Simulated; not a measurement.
## NiPdO2: single run

input.yaml:

```yaml
crystal:
  lattice:
    - [1.468598, 2.410724, -0.021151]
    - [-1.472015, 2.412698, 0.07]
    - [-0.189814, -1.548725, 5.885052]
  atoms:
    - { symbol: Pd, position: [0.991596, 0.129665, 0.028484] }
    - { symbol: Ni, position: [0.488951, 0.559592, 0.515447], spin: -0.9 }
    - { symbol: O, position: [0.092804, 0.100197, 0.330476] }
    - { symbol: O, position: [0.902883, 0.836781, 0.649342] }
kpoints:
  mp_grid: { grid: [7, 7, 3], shift: [0.0, 0.0, 0.5] }
magnetization:
  spin_polarized: true
scf:
  occupations: { method: fermi_dirac, width: 0.001 }
  initial_density: { chi_scale: 0.3 }
  convergence: { dr2_threshold: 1.0e-06 }
hamiltonian:
  pseudopotentials: { kind: paw }
  xc: r2scan
basis:
  ecutwfc: 500
output:
  forces: true
  stress: true
  eigenvalues: true
```

Run with:

```bash
dft run input.yaml --threads 1 --pin off --max-ram 2560MiB --backend cpu --events-out ev --progress --plain --runs-dir out
```

Origin of the cell: a cell with some sites substituted, so it need not be a known compound.

Output (shortened):

```
SCF iter   1: F=—  HF=-13983.685048 eV  Δρ=3.49e-1  dr2=1.49e2  dr2_τ=7.60e-1  dr2_m=1.16e0  M=-0.081 μB ∫|m|=0.203 μB
SCF iter   2: F=—  HF=-13971.742679 eV  Δρ=1.58e-1  dr2=2.82e1  dr2_τ=1.55e0  dr2_m=2.98e-1  M=-0.978 μB ∫|m|=1.013 μB  defer=205  κ⁻¹=1.0e0(r=1)
SCF iter   3: F=—  HF=-13964.593254 eV  Δρ=4.93e-2  dr2=2.45e0  dr2_τ=1.49e-2  dr2_m=3.53e-2  M=-0.816 μB ∫|m|=0.887 μB  defer=235  κ⁻¹=3.6e-3(r=2)
SCF iter   4: F=—  HF=-13964.517305 eV  Δρ=2.80e-2  dr2=9.31e-1  dr2_τ=9.66e-3  dr2_m=2.11e-3  M=-0.735 μB ∫|m|=0.881 μB  defer=231  κ⁻¹=1.4e-3(r=3)
SCF iter   5: F=—  HF=-13964.701885 eV  Δρ=1.36e-2  dr2=2.09e-1  dr2_τ=2.38e-3  dr2_m=1.11e-3  M=-0.725 μB ∫|m|=0.939 μB  defer=232  κ⁻¹=1.8e-4(r=4)
SCF iter   6: F=—  HF=-13964.749360 eV  Δρ=1.20e-2  dr2=1.17e-1  dr2_τ=7.24e-4  dr2_m=4.44e-3  M=-0.767 μB ∫|m|=0.975 μB  defer=232
SCF iter   7: F=—  HF=-13964.759210 eV  Δρ=9.30e-3  dr2=7.33e-2  dr2_τ=2.79e-4  dr2_m=4.55e-3  M=-0.815 μB ∫|m|=1.013 μB  defer=232  κ⁻¹=1.0e0(r=1)
SCF iter   8: F=—  HF=-13964.757934 eV  Δρ=3.88e-3  dr2=2.40e-2  dr2_τ=1.18e-4  dr2_m=9.17e-4  M=-0.898 μB ∫|m|=1.077 μB  defer=233  κ⁻¹=1.6e-1(r=2)
SCF iter   9: F=—  HF=-13964.769102 eV  Δρ=2.46e-3  dr2=8.98e-3  dr2_τ=6.65e-5  dr2_m=5.00e-4  M=-0.952 μB ∫|m|=1.117 μB  defer=234  κ⁻¹=5.1e-2(r=3)
SCF iter  10: F=—  HF=-13964.777761 eV  Δρ=3.40e-3  dr2=5.56e-3  dr2_τ=8.09e-5  dr2_m=1.67e-3  M=-1.034 μB ∫|m|=1.174 μB  defer=234  κ⁻¹=2.9e-2(r=4)
[… 2 lines left out …]
SCF iter  13: F=—  HF=-13964.782769 eV  Δρ=1.61e-3  dr2=1.53e-3  dr2_τ=8.71e-6  dr2_m=1.73e-4  M=-1.061 μB ∫|m|=1.200 μB  defer=234  κ⁻¹=4.1e-3(r=7)
SCF iter  14: F=—  HF=-13964.782856 eV  Δρ=9.06e-4  dr2=5.44e-4  dr2_τ=4.72e-6  dr2_m=1.14e-4  M=-1.061 μB ∫|m|=1.200 μB  defer=235  κ⁻¹=1.2e-3(r=8)
SCF iter  15: F=—  HF=-13964.782833 eV  Δρ=4.08e-4  dr2=8.13e-5  dr2_τ=1.02e-6  dr2_m=2.61e-5  M=-1.061 μB ∫|m|=1.200 μB  defer=236  κ⁻¹=5.4e-4(r=8)
SCF iter  16: F=—  HF=-13964.782851 eV  Δρ=2.23e-4  dr2=3.78e-5  dr2_τ=4.09e-7  dr2_m=2.45e-6  M=-1.061 μB ∫|m|=1.199 μB  defer=235  κ⁻¹=4.5e-4(r=8)
SCF iter  17: F=—  HF=-13964.782906 eV  Δρ=1.83e-4  dr2=2.15e-5  dr2_τ=1.26e-7  dr2_m=2.18e-6  M=-1.061 μB ∫|m|=1.199 μB  defer=234  κ⁻¹=1.6e-4(r=8)
SCF iter  18: F=—  HF=-13964.782909 eV  Δρ=1.01e-4  dr2=5.42e-6  dr2_τ=8.95e-8  dr2_m=1.79e-6  M=-1.061 μB ∫|m|=1.199 μB  defer=234  κ⁻¹=5.5e-4(r=8)
SCF iter  19: F=—  HF=-13964.782912 eV  Δρ=3.17e-5  dr2=7.36e-7  dr2_τ=1.07e-8  dr2_m=8.23e-8  M=-1.061 μB ∫|m|=1.199 μB  defer=234  κ⁻¹=2.4e-4(r=8)
SCF iter  20: F=—  HF=-13964.782912 eV  Δρ=2.65e-5  dr2=3.79e-7  dr2_τ=5.18e-9  dr2_m=4.05e-8  M=-1.061 μB ∫|m|=1.199 μB  defer=233  κ⁻¹=6.7e-5(r=8)
SCF iter  21: F=—  HF=-13964.782913 eV  Δρ=2.15e-5  dr2=5.10e-7  dr2_τ=1.55e-9  dr2_m=6.87e-9  M=-1.061 μB ∫|m|=1.199 μB  defer=233  κ⁻¹=8.5e-6(r=8)
SCF iter  22: F=-13964.782913 eV  HF=-13964.782913 eV  Δρ=1.72e-5  dr2=4.77e-7  dr2_τ=1.55e-9  dr2_m=3.99e-9  M=-1.061 μB ∫|m|=1.199 μB
SCF 1 converged in 22 iterations: F = -13964.782913 eV  dr2 = 4.77e-7
this state was not tested for a lower state beside it, because the mixer in use, unlike msr1, does not test its closes by its own steps (another_mixer; see scf.mixing.algorithm and scf.lower_state_search)
SCF converged after 22 iterations
Magnetization: -1.0612 μB (23.4694 up, 24.5306 down)
Absolute magnetization: 1.2050 μB (∫|ρ↑−ρ↓|, with the PAW one-centre terms)
Spin contamination: 0.1136 ħ² per cell (⟨S²⟩ above its minimum at these occupations)
Per-site moments (μB) at R_I (Å): [(-0.045309, 0.743497), (-0.867107, 0.689967), (0.005271, 0.743497), (-0.059853, 0.689967)]
Free energy (F): -13964.782913 eV
Harris-Foulkes:  -13964.782913 eV  (|F-HF|=2.65e-7)
Internal energy: -13964.782899 eV  (E = F + TS)
E sigma→0 (E₀):  -13964.782906 eV
Entropy (-TS):   -0.000014 eV (-0.004 meV/atom)
Fermi energy:    14.395830 eV
--- Per-component energies (eV) ---
  E_band       = -609.620760
  E_kinetic    = 1147.048532
  E_local      = -6907.689405  (includes V_loc(G=0)·N_el)
  E_nonlocal   = 953.684129
  E_hartree    = 2844.074895
  E_xc         = -384.773998
  E_vxc        = -558.129573  (∫ρ·V_xc dr)
  E_paw        = -5731.501132  (= ΣΔE_a)
  E_vpaw       = -971.066024  (= ΣTr[D̂ρ^β])
  E_aug_tail   = 0.002186  (compensation charges beyond the density's cutoff)
  E_vtau       = 38.416390  (kinetic-family band-sum trace: ∫τ·v_τ [+ j·A + Jᵃ·Aᵃ] dr)
  E_ewald      = -5884.812069
  E_core_change = -0.816037  (= ΣΔE_core)
  E_smearing   = -0.000014  (= −TS)
  Σ components = -13964.782913   (vs F -13964.782913, Δ=0.00e0)
--- Forces (eV/Å), atoms counted from 1 ---
  atom   1  Pd     0.692047    -0.690629    -4.251017
  atom   2  Ni     2.884203    -4.607072    -3.263867
  atom   3  O     -1.900338     1.554112     3.113749
  atom   4  O     -1.675925     3.743627     4.401094
  max |Σ_I F_I| component: 4.20e-5 eV/Å
--- Stress (GPa, compression-positive) ---
        8.479553       3.231248       5.206559
        3.231267      22.364365       0.729644
        5.206695       0.729845      33.144971
  P = ⅓ Tr σ = 21.3296 GPa (213.296 kbar)
```

Caveats: one start, so the magnetic state may not be the lowest; the SCF threshold is loose for forces; the SCF threshold is looser than advised for a stress; the k mesh is coarse if the cell is a metal.

It ran for 50 s on 1 thread of Intel(R) Xeon(R) Platinum 8559C (Emerald Rapids), with other jobs on the host, peak memory 0.61 GiB, from the program's own first density.
